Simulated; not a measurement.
The elements of this relaxed trial crystal are hidden behind letters.

```
lattice vectors (Å)
   3.6247    0.0000    0.0000
  -1.8123    3.1391    0.0000
   0.0000    0.0000    6.0964
fractional positions
X 0.3333 0.6667 0.9578
X 0.6667 0.3333 0.5497
Z 0.3333 0.6667 0.3675
Q 0.6667 0.3333 0.8730
```

Theory: DFT PBE, scalar-relativistic, plane waves, PAW. Settings of the last relaxation (4-atom cell): 420 eV, 12×12×8 k points, Gaussian smearing of 0.10 eV, no spin polarisation.

* Space group: P3m1 (No. 156)
* Conventional cell: a = 3.625 Å, c = 6.096 Å
* Volume per atom: 17.34 Å³
* Density: 5.47 g/cm³
* Energy over the elements: −0.04 eV/atom
* Gap on the 12×12×8 mesh of the 4-atom cell: 0 eV (a metal)

Energies are uncorrected and count from the elements' standard states at the same level.

Q: X is a p-block element of period 4, Z is a p-block element of period 4 and Q is a p-block element of period 2. Which elements are they?

A: X = Ga, Z = As, Q = N, so the formula is Ga2AsN. Density times volume gives a mean mass of 5.47 × 17.34/1.6605 = 57.1 u per atom, and this set has 57.1 u. Ga on its first site is surrounded by 3 N at 2.16 Å and 1 As at 2.50 Å; around As lie 4 Ga at 2.37–2.50 Å; around N lie 1 Ga at 1.97 Å and 3 Ga at 2.16 Å; 1 more site not described. Other sets within the hints have nearly the same mass, so mass alone doesn't settle it; this one was computed.

The zero gap may come from the functional, which often closes small gaps. Symmetry constrained the relaxation, so the result can be a saddle point. Another cell of Ga2AsN relaxed alike, in P-4m2, lies 35 meV/atom lower, so this cell isn't the stable form at this level.

Wall time of the runs with 4 atoms in the input, where recorded: PBE single point, 3 s; PBE cell relaxation (3 runs), 23 to 68 s each. They ran on one thread of Intel Xeon Platinum 8488C (Sapphire Rapids). Launch command: `dft run input.yaml --threads 1 --pin off --max-ram 2560MiB --backend cpu --events-out ev --progress --plain --runs-dir out`. Each time covers all that its run computed. The hosts were shared, so the times are rough. The program was a development build.
